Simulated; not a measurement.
All numbers below come from DFT PBE, scalar-relativistic, plane waves, PAW. All cells share a 420 eV cutoff and Γ-centred k meshes spaced at most about 0.3 Å⁻¹ (about 0.25 or finer for metals, 2π included). No spin polarisation in the final relaxations.

These are static total energies at zero pressure.

Two forms of NaSr2Sn3 were relaxed alike.

A. Space group P6/mmm (No. 191), hexagonal, a = 6.814 Å, c = 5.535 Å. Na has 6 Sr at 3.93 Å and 12 Sn at 4.39 Å; around Sr lie 6 Sn at 3.40 Å, 3 Na at 3.93 Å and 3 Sr at 3.93 Å; around Sn lie 4 Sr at 3.40 Å, 4 Sn at 3.41 Å and 4 Na at 4.39 Å.

B. Space group P-3m1 (No. 164), trigonal, a = 5.616 Å, c = 6.935 Å. Na is surrounded by 8 Sn at 3.43–3.47 Å and 6 Sr at 3.94 Å; Sr is surrounded by 8 Sn at 3.37–3.56 Å, 3 Na at 3.94 Å and 3 Sr at 4.07 Å; around Sn on a site of symmetry 3m lie 5 Sr at 3.37–3.56 Å, 3 Na at 3.43 Å and 6 Sn at 3.95–4.00 Å; Sn on a site of symmetry -3m has 6 Sr at 3.47 Å, 2 Na at 3.47 Å and 6 Sn at 4.00 Å.

Problem. Which would you expect to be lower, and how large is the difference?

Solution. B is lower, by 186 meV/atom. A has space group P6/mmm (No. 191), 37.1 Å³/atom and no gap on its mesh; B has space group P-3m1 (No. 164), 31.6 Å³/atom and no gap. Counting all near atoms (those within 1.25 times the shortest distance at each site; a plus sign parts nearer from farther groups), A has Na 6+12, Sr 6+6, Sn 8 and B has Na 8+6, Sr 8+6, Sn 8+6. The denser one is the lower, and pressure would at first widen the difference. Both come from invented guesses. A third cell relaxed alike, in R-3m, lies 27 meV/atom below the lower of the two.

Cells relaxed within their symmetry can be saddle points.

Timing: 3 of the runs behind this (PBE cell relaxation; inputs of 6 atoms) needed 98 s to 4 min of wall time each, on one thread of Arm Neoverse V1. Launch command: `dft run input.yaml --threads 1 --pin off --max-ram 2560MiB --backend cpu --events-out ev --progress --plain --runs-dir out`. The hosts were shared with other jobs. The program was a development build.
